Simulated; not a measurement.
# ThSO (PbFCl type): exact exchange against the cheap answer, part 2 of 3

How far do hybrid functionals move ThSO (PbFCl type) from its cheap description, and at what price?

DFT at several levels, plane waves, PAW.

**4. r²SCAN0**

input.yaml reads:

```yaml
crystal:
  lattice:
    - [3.9575681301, 0.0, 0.0]
    - [0.0, 3.9575681301, 0.0]
    - [0.0, 0.0, 6.7482612978]
  atoms:
    - { symbol: Th, position: [0.5, 0.0, 0.2006606528] }
    - { symbol: Th, position: [0.0, 0.5, 0.7993393472] }
    - { symbol: O, position: [0.0, 0.0, 0.0] }
    - { symbol: O, position: [0.5, 0.5, 0.0] }
    - { symbol: S, position: [0.5, 0.0, 0.6376951371] }
    - { symbol: S, position: [0.0, 0.5, 0.3623048629] }
basis:
  ecutwfc: 500
  ecutrho_ratio: 4
kpoints:
  mp_grid: { grid: [4, 4, 2] }
hamiltonian:
  xc: r2scan0
scf:
  occupations: { method: gaussian, width: 0.05 }
  n_extra_bands: 15
output:
  forces: true
  stress: true
  eigenvalues: true
  populations: true
  hubbard: { sites: [{ species: Th, l: f }] }
  dos: { projected: true, de: 0.02 }
  write_density: true
  write_potential: true
  elf: true
  volumetric_format: npy
```

Launch:

```sh
dft run input.yaml --threads 8 --pin off --max-ram 12288MiB --backend cpu --events-out ev --progress --plain --runs-dir out
```

Log:

```text
Warning: output.stress: scf.convergence.dr2_threshold = 1e-7 eV (the SCF's general default) is looser than the 6e-10 eV advised for a printed stress (1e-10 eV for each atom of the cell: 6). What an SCF threshold leaves in a stress goes as its square root, and in the free energy as the threshold itself, and one threshold admits the most on a small cell: of the crystals measured, under no hybrid functional and no lock of the moments, on runs that ended without the residual-converged pass, on stresses that held no estimate of that error, the worst erred by over 100 MPa in a component at 1e-7 eV an atom and by under 5 at 1e-10. Set scf.convergence.dr2_threshold to 6e-10 eV or tighter. The threshold is an SCF's pass mark: one that does not reach it within its budget of iterations ends unconverged, or closes short of it on a stop that the run arms, and scf.convergence.dr2_threshold's page says what that costs each kind of run
Warning: output.stress: scf.exx.energy_threshold = 1e-6 eV is looser than the 6e-8 eV advised for a stress under a hybrid functional (1e-8 eV for each atom of the cell: 6). Every SCF of the exchange loop can meet its threshold on dr2 while the loop round them stops early: no threshold on dr2 bounds what that leaves in the stress. Set scf.exx.energy_threshold to 6e-8 eV or tighter. The threshold is the loop's pass mark: a loop that does not reach it within its budget of cycles ends unconverged, and scf.exx.energy_threshold's page has the law
Warning: RAYON_NUM_THREADS=8 ignored (pool sized by the plan → 8); use --threads N
Th: projections on atomic orbitals take those of the free atom [Xe 4f14 5d10] 5f0 6s2 6p6 6d2 7s2, of charge +0.00 (hamiltonian.pseudopotentials.projection_atoms); the dataset's partial waves leave at most 9.8e-5 of an orbital's norm unspanned inside its sphere
scf.n_extra_bands = 15 over 24 filled bands (N_el = 48.0): the run solves 39 bands
Engine: dft, aarch64-unknown-linux-gnu
Pseudopotentials: kind: paw
Pseudopotential: Th, paw, valence charge 12, recommended cutoff 500 eV (meta_gga), Th.paw
Pseudopotential: O, paw, valence charge 6, recommended cutoff 500 eV (meta_gga), O.paw
Pseudopotential: S, paw, valence charge 6, recommended cutoff 500 eV (meta_gga), S.paw
Functional definition: r2SCAN0
  parameter a = 0.25
  parameter k0 = 0.174
  parameter k1 = 0.065
  parameter a1 = 4.9479
  exchange = (1 - a)*r2scan_x(k0 = k0, k1 = k1, a1 = a1) + a*exact_x
  correlation = r2scan_c
Crystal: 6 atoms, lattice volume = 105.694 Å³
Basis set: ecut = 500 eV, 2665 PW (Γ), exchange–correlation on 120×120×200 points (64 copies of the dense FFT grid, shifted against one another)
Bands: 39, of which v1, the nominal top of the filled ones, is band 24 counted from 1 (23 counted from 0)
Symmetry: 16 space group operations
Space group: P4/nmm (ITA 129), of the structure as read, at distance tolerance 4.7e-5 Å
k-points: 12 of 32
Non-local potential: Th, projectors of the file, l = 0: 3, l = 1: 2, l = 2: 2, l = 3: 3
Non-local potential: O, projectors of the file, l = 0: 2, l = 1: 2, l = 2: 1
Non-local potential: S, projectors of the file, l = 0: 2, l = 1: 2, l = 2: 2
PAW form: soft (Blöchl's): semilocal exchange-correlation on the pseudo side does not see the compensation charge
PAW frozen core: Th, regenerated for the run's functional, and the local potential with it (the file was generated under x = pbe(κ = 0.804, μ = 0.2195149727645171), c = pbe(β = 0.06672455060314922))
PAW frozen core: O, regenerated for the run's functional, and the local potential with it (the file was generated under x = pbe(κ = 0.804, μ = 0.2195149727645171), c = pbe(β = 0.06672455060314922))
PAW frozen core: S, regenerated for the run's functional, and the local potential with it (the file was generated under x = pbe(κ = 0.804, μ = 0.2195149727645171), c = pbe(β = 0.06672455060314922))
PAW one-centre angular grid: Th, 974 points (default); XC on 160 Gauss nodes
PAW one-centre angular grid: O, 302 points (default); XC on 160 Gauss nodes
PAW one-centre angular grid: S, 302 points (default); XC on 160 Gauss nodes
Initial density: superposition of atomic densities (neutral atoms: chi_scale 0, normalization atom), corrected by the library's trained network
Initial wavefunctions: pseudopotential atomic-orbital guess
Functional: x = r2scan, c = r2scan; τ floored in thin density (d = 2e-4 eV/Å³), warm-up for x = 0.75 r2scan + 0.25 exact, c = r2scan; τ floored in thin density (d = 2e-4 eV/Å³)
SCF iter   1: F=—  HF=-29452.690709 eV  |F-HF|=—  |Δ(HF+E_count)|=         —  Δρ=1.33e-2  dr2=2.58e-1  dr2_τ=2.00e-1  ethr=1.77e-3  ⟨swp⟩=7.2  Hψ=2259  notcnv=0
preconditioner: auto → none  [insulator: Δε(μ)=1.608 eV  Ē_g=13.562 eV  σ=0.050 eV  W_gap=1.00  n_scr=20 (ndim 8)  ℏωp=24.0 eV  f_vac=0.000  D(μ)=0.00/eV (n_scr^D=0)]
SCF iter   2: F=—  HF=-29452.862872 eV  |F-HF|=—  |Δ(HF+E_count)|=   1.72e-1  Δρ=1.14e-2  dr2=1.04e-1  dr2_τ=2.14e-2  ethr=5.37e-4  ⟨swp⟩=5.8  Hψ=1732  notcnv=0
iter 3 solved again at ethr=1.46e-5 eV; its pass at ethr=2.16e-4 eV (dr2=7.01e-3 eV) is discarded
SCF iter   3: F=—  HF=-29452.841958 eV  |F-HF|=—  |Δ(HF+E_count)|=   2.09e-2  Δρ=3.27e-3  dr2=6.94e-3  dr2_τ=6.32e-4  ethr=1.46e-5  ⟨swp⟩=3.8  Hψ=2188  notcnv=0
SCF iter   4: F=—  HF=-29452.844067 eV  |F-HF|=—  |Δ(HF+E_count)|=   2.11e-3  Δρ=1.70e-3  dr2=3.20e-3  dr2_τ=2.42e-4  ethr=1.45e-5  ⟨swp⟩=4.6  Hψ=1092  notcnv=0  defer=1
SCF iter   5: F=-29452.843957 eV  HF=-29452.844000 eV  |F-HF|=4.30e-5  |Δ(HF+E_count)|=   6.67e-5  Δρ=3.99e-4  dr2=1.31e-4  dr2_τ=1.84e-5  ethr=6.67e-6  ⟨swp⟩=3.5  Hψ=910  notcnv=0
SCF 1 stopped early in 5 iterations: F = -29452.843957 eV  dr2 = 1.31e-4
Initial density: handed on by an earlier stage of this run
Initial wavefunctions: those handed on with the density
Functional: x = 0.75 r2scan + 0.25 exact, c = r2scan; τ floored in thin density (d = 2e-4 eV/Å³)
Frozen-core exchange: fock
SCF iter   1: F=—  HF=-29445.269269 eV  |F-HF|=—  |Δ(HF+E_count)|=         —  Δρ=7.59e-3  dr2=1.23e-1  dr2_τ=4.61e-3  ethr=2.73e-6  ⟨swp⟩=12.2  Hψ=3130  notcnv=0
preconditioner: auto → none  [insulator: Δε(μ)=3.079 eV  Ē_g=16.509 eV  σ=0.050 eV  W_gap=1.00  n_scr=20 (ndim 8)  ℏωp=24.0 eV  f_vac=0.000  D(μ)=0.00/eV (n_scr^D=0)]
SCF iter   2: F=—  HF=-29445.225190 eV  |F-HF|=—  |Δ(HF+E_count)|=   4.41e-2  Δρ=2.48e-3  dr2=9.40e-3  dr2_τ=7.59e-4  ethr=2.73e-6  ⟨swp⟩=5.5  Hψ=2001  notcnv=0
SCF iter   3: F=—  HF=-29445.249544 eV  |F-HF|=—  |Δ(HF+E_count)|=   2.44e-2  Δρ=1.50e-3  dr2=2.79e-3  dr2_τ=1.26e-4  ethr=2.73e-6  ⟨swp⟩=4.8  Hψ=1750  notcnv=0
SCF iter   4: F=—  HF=-29445.248919 eV  |F-HF|=—  |Δ(HF+E_count)|=   6.25e-4  Δρ=6.18e-4  dr2=2.94e-4  dr2_τ=5.28e-5  ethr=2.73e-6  ⟨swp⟩=4.0  Hψ=1456  notcnv=0
SCF iter   5: F=—  HF=-29445.249519 eV  |F-HF|=—  |Δ(HF+E_count)|=   6.00e-4  Δρ=4.74e-4  dr2=2.52e-4  dr2_τ=1.93e-5  ethr=5.01e-7  ⟨swp⟩=4.7  Hψ=1284  notcnv=0
SCF iter   6: F=—  HF=-29445.249466 eV  |F-HF|=—  |Δ(HF+E_count)|=   5.28e-5  Δρ=1.52e-4  dr2=3.33e-5  dr2_τ=1.94e-6  ethr=5.01e-7  ⟨swp⟩=3.5  Hψ=916  notcnv=0
SCF iter   7: F=-29445.249457 eV  HF=-29445.249458 eV  |F-HF|=1.24e-6  |Δ(HF+E_count)|=   8.16e-6  Δρ=6.27e-5  dr2=6.52e-6  dr2_τ=3.40e-7  ethr=6.07e-8  ⟨swp⟩=3.8  Hψ=1042  notcnv=0
SCF 2 stopped early in 7 iterations: F = -29445.249457 eV  dr2 = 6.52e-6
  Residual-converged pass: ⟨swp⟩=4.6  Hψ=1344  notcnv=0  max |occ|·‖R‖ = 6.6e-6 eV (tolerance 6.7e-6 eV)  dr2=6.03e-6  dr2_τ=2.86e-7  dr2_onsite=2.07e-7  max |Δocc| = 0.0e0
hybrid outer 1: dexx = +2.895e-2 eV, tail = 4.74e-5 eV
Frozen-core exchange: fock
SCF iter   1: F=—  HF=-29445.249234 eV  |F-HF|=—  |Δ(HF+E_count)|=         —  Δρ=3.99e-5  dr2=2.28e-6  dr2_τ=4.44e-7  ethr=4.94e-7  ⟨swp⟩=7.5  Hψ=1547  notcnv=0
preconditioner: auto → none  [insulator: Δε(μ)=2.970 eV  Ē_g=16.250 eV  σ=0.050 eV  W_gap=1.00  n_scr=20 (ndim 8)  ℏωp=24.0 eV  f_vac=0.000  D(μ)=0.00/eV (n_scr^D=0)]
SCF iter   2: F=—  HF=-29445.249234 eV  |F-HF|=—  |Δ(HF+E_count)|=   6.29e-7  Δρ=2.07e-5  dr2=2.98e-7  dr2_τ=4.21e-8  ethr=3.47e-9  ⟨swp⟩=4.0  Hψ=1181  notcnv=0
SCF iter   3: F=—  HF=-29445.249235 eV  |F-HF|=—  |Δ(HF+E_count)|=   6.92e-7  Δρ=6.57e-6  dr2=3.76e-8  dr2_τ=1.92e-8  ethr=3.96e-10  ⟨swp⟩=6.0  Hψ=1636  notcnv=0
SCF iter   4: F=—  HF=-29445.249235 eV  |F-HF|=—  |Δ(HF+E_count)|=   3.73e-9  Δρ=2.66e-6  dr2=1.24e-8  dr2_τ=8.99e-10  ethr=5.88e-11  ⟨swp⟩=3.8  Hψ=1144  notcnv=0
SCF iter   5: F=-29445.249235 eV  HF=-29445.249235 eV  |F-HF|=7.68e-10  |Δ(HF+E_count)|=   1.39e-8  Δρ=1.05e-6  dr2=1.39e-9  dr2_τ=1.17e-10  ethr=2.20e-11  ⟨swp⟩=7.0  Hψ=1615  notcnv=0
SCF 3 converged in 5 iterations: F = -29445.249235 eV  dr2 = 1.39e-9
  Residual-converged pass: ⟨swp⟩=3.0  Hψ=1043  notcnv=0  max |occ|·‖R‖ = 7.4e-7 eV (tolerance 7.7e-7 eV)  dr2=1.39e-9  dr2_τ=1.22e-10  dr2_onsite=6.20e-11  max |Δocc| = 0.0e0
hybrid outer 2: dexx = +1.071e-6 eV, tail = 1.35e-8 eV, Δε = 2.43e-3 eV (about 4.95e-5 eV left of the loop's levels), ΔF = 5.42e-3 eV/Å (tail 4.78e-4)
hybrid SCF converged: 2 outer / 12 inner (+5 warm-up), last move |dexx| = 1.07e-6 eV, tail = 1.35e-8 eV
Stability not checked: this state was not tested for a lower state beside it, because the functional holds exact exchange (a hybrid, or Hartree-Fock), whose exchange loop this test does not read (fock_operator; see scf.lower_state_search)
Free energy (F): -29445.249235 eV
Frozen-core exchange: fock
Harris-Foulkes:  -29445.249235 eV  (|F-HF|=7.68e-10)
Internal energy: -29445.249235 eV  (E = F + TS)
E sigma→0 (E₀):  -29445.249235 eV
Fermi energy:    12.875259 eV
--- Per-component energies (eV) ---
  E_band       = -49.174618
  E_kinetic    = 1025.792632
  E_local      = -1710.087121  (includes V_loc(G=0)·N_el)
  E_nonlocal   = 455.464214
  E_hartree    = 592.660790
  E_xc         = -836.434373
  E_vxc        = -610.021449  (∫ρ·V_xc dr)
  E_exx        = -128.414303  (= α·E_x^exact, valence–valence)
  E_paw        = -25797.407647  (= ΣΔE_a)
  E_vpaw       = -165.553299  (= ΣTr[D̂ρ^β])
  E_aug_tail   = 0.002027  (compensation charges beyond the density's cutoff)
  E_vtau       = 26.734281  (kinetic-family band-sum trace: ∫τ·v_τ [+ j·A + Jᵃ·Aᵃ] dr)
  E_ewald      = -3046.150028
  E_core_change = -0.675427  (= ΣΔE_core)
  E_smearing   = -0.000000  (= −TS)
  E_closure    = 0.000001  (closes the sum)
  Σ components = -29445.249235   (vs F -29445.249235, Δ=0.00e0)
--- Forces (eV/Å), atoms counted from 1 ---
  atom   1  Th     0.00000000     0.00000000    -0.23160137
  atom   2  Th     0.00000000     0.00000000     0.23160137
  atom   3  O      0.00000000     0.00000000     0.00000000
  atom   4  O      0.00000000     0.00000000     0.00000000
  atom   5  S      0.00000000     0.00000000     0.07273005
  atom   6  S      0.00000000     0.00000000    -0.07273005
  max |Σ_I F_I| component: 1.39e-17 eV/Å
--- Stress (GPa, compression-positive) ---
        0.291819       0.000000       0.000000
        0.000000       0.291819       0.000000
        0.000000       0.000000       0.216229
  P = ⅓ Tr σ = 0.2666 GPa (2.666 kbar)
--- Band table (eV; the first three rows and the last of 12) ---
  k-point 0: bands = ["-30.1962", "-30.0885", "-11.1117", "-9.2400", "-6.8162", "-6.8162", "-6.4170", "-6.3308", "-6.3308", "-5.4533", "-1.3957", "-1.3035", "5.8753", "5.9220", "5.9999", "5.9999", "7.6393", "7.6393", "8.0380", "9.3029", "9.3029", "11.3177", "11.3899", "11.3899", "14.3600", "16.2205", "17.0768", "17.1490", "17.2836", "17.4139", "17.4139", "17.5363", "17.9117", "18.0432", "18.0432", "18.1595", "18.5985", "18.6459", "18.6459"]
  k-point 1: bands = ["-30.1923", "-30.0924", "-11.0881", "-9.2400", "-6.8682", "-6.7901", "-6.7901", "-6.3607", "-6.3607", "-4.7775", "-1.8045", "-1.0958", "5.4123", "5.8605", "6.1114", "6.1114", "7.3576", "7.3576", "9.1271", "9.9043", "9.9043", "10.0479", "10.8766", "10.8766", "15.2058", "15.2835", "17.0918", "17.2741", "17.3808", "17.5015", "17.5015", "17.5578", "17.9503", "18.1889", "18.1889", "18.3077", "18.4018", "18.4018", "18.6683"]
  k-point 2: bands = ["-30.1619", "-30.0854", "-11.0863", "-10.0228", "-6.9701", "-6.6964", "-6.4617", "-6.3476", "-6.3179", "-4.8551", "-1.4313", "-0.9473", "5.7457", "6.1521", "6.1988", "6.3309", "7.1889", "7.8599", "8.6690", "9.0025", "9.0950", "9.8236", "10.4102", "10.7800", "15.7508", "16.5285", "17.0877", "17.3438", "17.5874", "17.6172", "17.8031", "17.8720", "17.9148", "18.0185", "18.1896", "18.3989", "18.4200", "18.6054", "18.6909"]
  k-point 11: bands = ["-30.0686", "-30.0686", "-11.1282", "-11.1282", "-7.0401", "-7.0401", "-6.8821", "-6.8821", "-4.6854", "-4.6854", "-1.3999", "-1.3999", "5.4247", "5.4247", "7.2053", "7.2053", "7.8466", "7.8466", "8.1952", "8.1952", "10.1009", "10.1009", "10.3250", "10.3250", "17.3208", "17.3208", "17.3323", "17.3323", "17.4951", "17.4951", "18.0037", "18.0037", "18.2646", "18.2646", "18.4566", "18.4566", "18.6811", "18.6811", "19.9600"]
--- Löwdin populations: 6 sites ---
  site symbol       q [e]
     0     Th     10.9484
     1     Th     10.9484
     2      O      6.5810
     3      O      6.5810
     4      S      6.3920
     5      S      6.3920
  spilling = 0.003274 (of n_electrons = 48.000000)
--- Occupation matrices: 2 shells (Löwdin-built; ε = 2.00e-2, provisional) ---
  Th0 f_5F: site group C4v (4mm)
  Th0 f_5F -      Tr n = 0.2831  λ = 0.025 0.025 0.038 0.038 0.045 0.056 0.057  [7× z3 0.14 E(0.57)]
  Th1 f_5F: site group C4v (4mm)
  Th1 f_5F -      Tr n = 0.2831  λ = 0.025 0.025 0.038 0.038 0.045 0.056 0.057  [7× z3 0.14 E(0.57)]
  Tr n, λ and their labels are of the run-group-symmetrised matrices; stabiliser: 32 of 32 elements of G0×{1,Θ} (closed), max defect 1.8e-16 at τ = 4.2e-3
```

It took 18 s on 8 threads of Arm Neoverse V1, shared host; peak memory 2.2 GiB.

Read off: volume 17.616 Å³/atom, pressure 0.27 GPa, mesh gap 2.97 eV.

Counts of states by energy window, in eV from the valence-band top:

```
from  to  total  Th 5f  O 2p  S 3p  Th 6d
  -7  -6   0.02   0.00  0.01  0.00   0.00
  -6  -5   5.11   0.14  3.09  0.44   1.01
  -5  -4   4.67   0.18  2.93  0.55   0.73
  -4  -3   3.83   0.19  1.98  1.11   0.32
  -3  -2   3.43   0.17  0.64  2.13   0.30
  -2  -1   5.36   0.27  0.52  3.82   0.52
  -1   0   1.59   0.08  0.17  1.18   0.09
   0   1   0.00   0.00  0.00  0.00   0.00
   1   2   0.00   0.00  0.00  0.00   0.00
   2   3   0.00   0.00  0.00  0.00   0.00
   3   4   0.09   0.03  0.00  0.00   0.05
   4   5   0.87   0.41  0.02  0.02   0.34
   5   6   7.03   4.32  0.10  0.10   1.94
```

Density in a lattice plane of the grid's cell (edges 3.96 and 6.75 Å, at 0.000 of the third edge), which holds Th and O and S.

Values in e/Å³, 12 rows by 8 columns:
```
2.43 1.03 0.19 0.07 0.06 0.07 0.19 1.03
0.24 0.17 0.12 0.16 0.20 0.16 0.12 0.17
0.07 0.12 0.30 0.70 0.90 0.70 0.30 0.12
0.06 0.15 0.54 1.08 0.31 1.08 0.54 0.15
0.05 0.11 0.43 1.06 0.84 1.06 0.43 0.11
0.04 0.06 0.18 0.50 0.75 0.50 0.18 0.06
0.05 0.05 0.09 0.21 0.31 0.21 0.09 0.05
0.06 0.08 0.22 0.81 1.23 0.81 0.22 0.08
0.07 0.13 0.72 1.46 0.84 1.46 0.72 0.13
0.24 0.24 0.82 1.38 0.66 1.38 0.82 0.24
2.43 1.13 0.49 1.08 1.50 1.08 0.49 1.13
7.57 3.30 0.39 0.16 0.19 0.16 0.39 3.30
```
Columns run along the first of these edges and rows up along the second, over one cell in 8 and 12 even steps from the bottom left corner. Atoms in the plane (fractional): Th at (0.50, 0.20), O at (0.00, 0.00), S at (0.50, 0.64).

ELF in the same plane.

Ten even steps from ' ' (0.02) to '@' (0.91):
```
**%%%%##::          ::##%%%%
%%%%##==..          ..==##%%
++==::    ::--==--::    ::==
..    ..==##%%%%%%##==..    
    ::**%%@@%%%%%%@@%%**::  
  ..++%%@@@@**==**@@@@%%++..
  ::**%%@@##::  ::##@@%%**::
  ..++%%@@%%==..==%%@@%%++..
    --**%%@@@@%%@@@@%%**--  
      --##@@@@@@@@@@##--    
        ::==******==::      
          ..::--::..        
        ::++##%%##++::      
      ::##%%%%%%%%%%##::    
      ++%%%%--..--%%%%++    
..    ++%%**      **%%++    
++==..--%%%%--..--%%%%--..==
%%%%**--++%%%%%%%%%%++--**%%
**%%%%++::==##%%##==::++%%%%
::**%%##::  ..::..  ::##%%**
```
Columns run along the first of these edges and rows up along the second, over one cell in 14 and 20 even steps from the bottom left corner. Atoms in the plane (fractional): Th at (0.50, 0.20), O at (0.00, 0.00), S at (0.50, 0.64).

Both are smooth fields of the valence electrons: close to the nuclei they are not physical.

Maxima of ELF outside the ion cores: 0.91 in the shell around S, 0.9 Å from S; 0.83 in the shell around O, 0.6 Å from O.

[end of part 2 of 3]
